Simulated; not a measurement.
TiSe:

```
Ti Se
1.0
     0.00000    3.40340    3.40340
     3.40340    0.00000    3.40340
     3.40340    3.40340    0.00000
Ti Se
2 2
Direct
  0.00000 0.00000 0.00000
  0.50000 0.50000 0.50000
  0.25000 0.25000 0.25000
  0.75000 0.75000 0.75000
```

The cell comes from a database or a generator and needn't be the stable form of this composition.

The cell isn't the ideal one: another cell of the same crystal, with 4 atoms.

Base run:

- Program: an electronic-structure code
- Functional: PBE
- Potentials or basis: built-in PAW
- Cutoff: 420 eV
- Density cutoff: 1680 eV
- k mesh: 5 × 5 × 5
- Occupations: gaussian, width 0.05 eV
- Spin: collinear spin, ferrimagnetic start
- Starting moments: [1.0, -0.5, 0.0, 0.0] μB

Its results: band gap on the k mesh 0.35 eV; pressure -11.8 GPa; net moment 0.00 μB per cell; site moments Ti +1.07, -1.07; Se +0.00 μB.

Task: The run is repeated on the same cell with these changes: functional from PBE to PBEsol; hubbard terms from none to Ti d U = 4 eV; hubbard projectors from none to ortho-atomic (the default). What comes out?

Result: Band gap on the k mesh 1.62 eV; pressure -3.4 GPa; net moment 0.00 μB per cell; site moments Ti +1.67, -1.67; Se -0.00 μB.

Several settings changed at once, so the effect can't be laid on one alone.

Caveats: odd divisions of the mesh miss points on the zone boundary, where band edges often lie, so the gap on the mesh can be too wide; the magnetic or orbital state may not be the lowest (some runs); the PAW data sets come from PBE, with cores solved anew for the run's functional, which leaves a small shift of forces and pressure (some runs).

A k mesh can miss the band edges.

Not every run made on this cell is shown here.

Wall time of the runs with 4 atoms in the input: PBE single point, 6.2 s; PBEsol+U single point, 9.4 s. They ran on 2 threads of Intel Xeon at 2.7 GHz. Launch command: `dft run input.yaml --threads 2 --pin off --max-ram 5632MiB --backend cpu --events-out ev --progress --plain --runs-dir out`. Each time covers all that its run computed. The hosts were shared, so the times are rough. The program was a development build.
